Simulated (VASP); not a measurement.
The system is TlF.

```
CELL_PARAMETERS angstrom
4.66926 0.00000 0.00000
-2.33463 4.04369 0.00000
0.00000 0.00000 5.53676
ATOMIC_POSITIONS crystal
Tl 0.33333 0.66667 0.93728
Tl 0.66667 0.33333 0.43728
F 0.33333 0.66667 0.43772
F 0.66667 0.33333 0.93772
```

The cell was built by a generator and needn't be a form met in nature.

The cell isn't the ideal one: epitaxial_xy strain +1.1%.

Base run:

* Program: VASP 6.6.1
* Functional: r2SCAN
* Potentials or basis: VASP PAW PBE potentials, release 64 (Tl_d, F)
* Cutoff: 520 eV
* k mesh: 6 × 6 × 6
* Occupations: gaussian, width 0.01 eV
* Spin: no spin polarisation

Its results: band gap on the k mesh 3.25 eV, indirect (least direct gap 3.44 eV); pressure -0.5 GPa.

**Question.** The run is repeated on the same cell with these changes: functional from r2SCAN to PBE; occupations from gaussian, width 0.01 eV to fermi-dirac, width 0.02 eV. What comes out?

**Answer.** Band gap on the k mesh 2.98 eV, indirect (least direct gap 3.18 eV); pressure 1.2 GPa.

Caveats: spin-orbit coupling is left out, which as a rule narrows the gap of such compounds by several tenths of an eV; the PAW data sets were made with another functional, which shifts forces and pressure a little (some runs).

A k mesh can miss the band edges.

Wall times with 4 atoms in the input: PBE single point, 56 s; r2SCAN single point, 3.5 min. They ran on one MPI rank of Intel Xeon Platinum 8259CL (Skylake/Cascade Lake). Launch command: `mpirun -np 1 vasp_std > vasp.out`. The times give a sense of scale, and aren't a controlled comparison. The hosts were shared with other jobs.
